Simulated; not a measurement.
Crystal: BaZn.

```xyz
2
Lattice="-2.0090 2.0090 3.2321 2.0090 -2.0090 3.2321 2.0090 2.0090 -3.2321" Properties=species:S:1:pos:R:3 pbc="T T T"
Ba    0.0000    0.0000    3.2321
Zn    0.0000    0.0000    0.0000
```

The cell was built by a generator and needn't be a form met in nature.

The cell isn't the ideal one: as made, not relaxed: species swapped into the TlF type (I4/mmm, No. 139).

```yaml
Program: an electronic-structure code
Task: relaxation of cell and atoms
Functional: PBE
Potentials_or_basis: built-in PAW
Cutoff: "420 eV (not typed: the program's choice for these potentials)"
k_mesh: 8 × 8 × 8
Occupations: fermi-dirac, width 0.05 eV
Spin: no spin polarisation
```

At the start: volume 26.09 Å³/atom.

Where does the relaxation end?

It ends after 12 steps and the volume is 42.31 Å³/atom (+62.2 %); space group Fm-3m (No. 225, to 0.05 Å).

Step by step:
```
step  energy change (eV)  largest force (eV/Å)  volume (Å³)
   1              0.0000                0.0000        52.18
   2             -0.6664                0.0000        58.88
   3             -1.0831                0.0000        66.12
   4             -1.2967                0.0000        74.09
   5             -1.3350                0.0000        79.10
   6             -1.3361                0.0000        78.93
   7             -1.3362                0.0000        79.07
   8             -1.3924                0.0000        79.07
   9             -1.4128                0.0000        82.08
  10             -1.4186                0.0000        84.49
  11             -1.4187                0.0000        84.62
  12             -1.4192                0.0000        84.62
```

Final structure:
```yaml
crystal:
  lattice:
    - [-2.46172, 2.46172, 3.49087]
    - [2.46172, -2.46172, 3.49087]
    - [2.46172, 2.46172, -3.49087]
  atoms:
    - { symbol: Ba, position: [0.50000, 0.50000, 0.00000] }
    - { symbol: Zn, position: [0.00000, 0.00000, 0.00000] }
```

Caveat: the volume moved by over 15 %; the plane-wave basis is chosen anew once the cell has moved, so the energies of steps on either side of that aren't comparable.

The PBE cell relaxation behind this (2 atoms in its input) took 90 s of wall time on one thread of Arm Neoverse N1, with a peak memory of 0.41 GiB. The command was `dft run input.yaml --threads 1 --pin off --max-ram 2560MiB --backend cpu --events-out ev --progress --plain --runs-dir out`. The host was shared with other jobs. The program was a development build.
